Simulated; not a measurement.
## SiO (Imma) at 2 levels of theory

One geometry, relaxed with PBE; plane waves with PAW potentials, scalar-relativistic. No spin polarisation. Gaps are the least over mesh and band path; pressure is positive in compression.

```
Si O
1.0
    -2.02577    2.67446    3.20045
     2.02577   -2.67446    3.20045
     2.02577    2.67446   -3.20045
Si O
2 2
Cartesian
  0.0000 1.3372 2.2368
  2.0258 1.3372 0.9636
  0.0000 0.0000 3.2004
  2.0258 0.0000 0.0000
```

```json
{"level": "PBE", "cutoff (eV)": "420", "k mesh": "12×12×12", "gap (eV)": "0", "pressure (GPa)": "0.0"}
```

What comes out on the same cell with PBEsol?

```json
{"level": "PBEsol", "cutoff (eV)": "420", "k mesh": "12×12×12", "gap (eV)": "0", "pressure (GPa)": "-1.9"}
```

The smearing is narrow for a metal on this mesh.

The structure comes from a proposed guess; another structure or a mixture of phases may lie lower. Bands overlap only slightly here, and a semilocal functional can close a small real gap.

Wall times with 4 atoms in the input, where recorded: PBE cell relaxation (2 runs), 86 s to 1.7 min each; PBEsol single point, 95 s; PBE single point, 96 s. They ran on one thread of Arm Neoverse V2. This isn't a like-for-like benchmark. The hosts were shared, so the times are rough. The program was a development build.
